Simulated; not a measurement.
# Relaxing cadmium (A15)

Theory: DFT, PBE, plane waves (420 eV) with PAW, scalar-relativistic.

k-point mesh 5×5×5, Fermi-Dirac smearing 0.1 eV, no spin polarisation. Cell and atoms relax.

Starting structure:

```cif
data_structure
_symmetry_space_group_name_H-M 'P 1'
_symmetry_Int_Tables_number 1
_cell_length_a 5.5686
_cell_length_b 5.5686
_cell_length_c 5.5686
_cell_angle_alpha 90.000
_cell_angle_beta 90.000
_cell_angle_gamma 90.000
_cell_volume 172.68
loop_
_atom_site_label
_atom_site_type_symbol
_atom_site_fract_x
_atom_site_fract_y
_atom_site_fract_z
_atom_site_occupancy
Cd1 Cd 0.00000 0.00000 0.00000 1
Cd2 Cd 0.50000 0.50000 0.50000 1
Cd3 Cd 0.25000 0.00000 0.50000 1
Cd4 Cd 0.75000 0.00000 0.50000 1
Cd5 Cd 0.50000 0.25000 0.00000 1
Cd6 Cd 0.50000 0.75000 0.00000 1
Cd7 Cd 0.00000 0.50000 0.25000 1
Cd8 Cd 0.00000 0.50000 0.75000 1
```

Task: The pressure at the start is 3.5 GPa. By how much does the volume change?

Result: From 21.59 to 23.23 Å³ per atom, 7.6 %. The final cell has a = 5.706 Å.

Task: How much energy does the relaxation gain?

Result: 16.5 meV per atom.

Time and hardware: the PBE relaxation behind this (8 atoms in its input) took 32 s (wall time) on 2 threads (processor not recorded). The program was a development build.
